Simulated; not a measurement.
This guess for Ge2SbO4 is about to be relaxed.

```
Ge Sb O
1.0
     5.81098   -1.49987    0.00000
     5.81098    1.49987    0.00000
    -2.32372    0.00000    4.87232
Ge Sb O
2 1 4
Direct
  0.74310 0.74310 0.69050
  0.25690 0.25690 0.30950
  0.00000 0.00000 0.00000
  0.63780 0.63780 0.97720
  0.36220 0.36220 0.02280
  0.89550 0.89550 0.55890
  0.10450 0.10450 0.44110
```

Computed with an electronic-structure code, DFT PBE, scalar-relativistic, plane waves, PAW. Cutoff 420 eV, Gaussian smearing, Γ-centred meshes. Cell and atoms relax first on a coarse mesh, the cell is then made exact in the group found at 0.06 to 0.08 Å, and last on a converged mesh; the steps can't lower the symmetry of their start. No spin polarisation.

A guess keeps its type if space group and coordination stay and the shape of the cell changes little (axis ratios within about 15 %, angles within 6°); the volume may change.

Q: Will the relaxed cell still be of the starting type?

A: It doesn't keep its type. The symmetry stays C2/m (No. 12). The volume per atom grows by 30.5 %, from 12.1 to 15.8 Å³. The shortest distance goes from 2.16 Å (Sb–O) to 1.91 Å (Ge–O). Counting neighbours within 15 % of an atom's shortest distance, the start has Ge 6, O 4/5, Sb 6 and the end Ge 3, O 3, Sb 6. In detail, at the end Ge is surrounded by 3 O at 1.91–2.01 Å; around Sb lie 6 O at 2.18–2.19 Å; O on its first site has 1 Ge at 1.91 Å and 2 Sb at 2.18 Å; 1 more site not described.

```cif
data_structure
_symmetry_space_group_name_H-M 'C2/m'
_symmetry_Int_Tables_number 12
_cell_length_a 14.3263
_cell_length_b 3.2455
_cell_length_c 4.8883
_cell_angle_alpha 90.000
_cell_angle_beta 102.690
_cell_angle_gamma 90.000
_cell_volume 221.73
loop_
_atom_site_label
_atom_site_type_symbol
_atom_site_symmetry_multiplicity
_atom_site_Wyckoff_symbol
_atom_site_fract_x
_atom_site_fract_y
_atom_site_fract_z
_atom_site_occupancy
Ge1 Ge 4 i 0.33396 0.00000 0.39347 1
Sb1 Sb 2 a 0.00000 0.00000 0.00000 1
O1 O 4 i 0.42352 0.00000 0.74686 1
O2 O 4 i 0.11159 0.00000 0.75875 1
```

Formation energies are uncorrected and refer to the elements' standard structures at the same level (O₂ as a molecule).

Q: At what energy does it end?

A: −1.10 eV/atom.

The last run used a 10×10×8 mesh (in the run's order of axes) for its 7-atom cell and Gaussian smearing of 0.10 eV. No dispersion correction is applied, so the spacing and binding between layers, chains or molecules are poorly described. These runs have no spin–orbit coupling, which can matter for Sb. An odd number of electrons in the primitive cell allows no gap without spin; a larger cell or a magnetic state could open one. Symmetry constrained the relaxation, so the result can be a saddle point. Another cell of the same search, in P-3m1, lies 54 meV/atom lower, so this cell isn't the stable form at this level.

In counts of neighbours, a slash parts the counts of unlike sites.

Timing: 3 of the runs behind this (PBE cell relaxation; inputs of 7 atoms) took 39 s to 16 min of wall time each, on one thread of Intel Xeon at 2.5 GHz (Skylake/Cascade Lake). Launch command: `dft run input.yaml --threads 1 --pin off --max-ram 2560MiB --backend cpu --events-out ev --progress --plain --runs-dir out`. The hosts were shared, and the program was a development build.
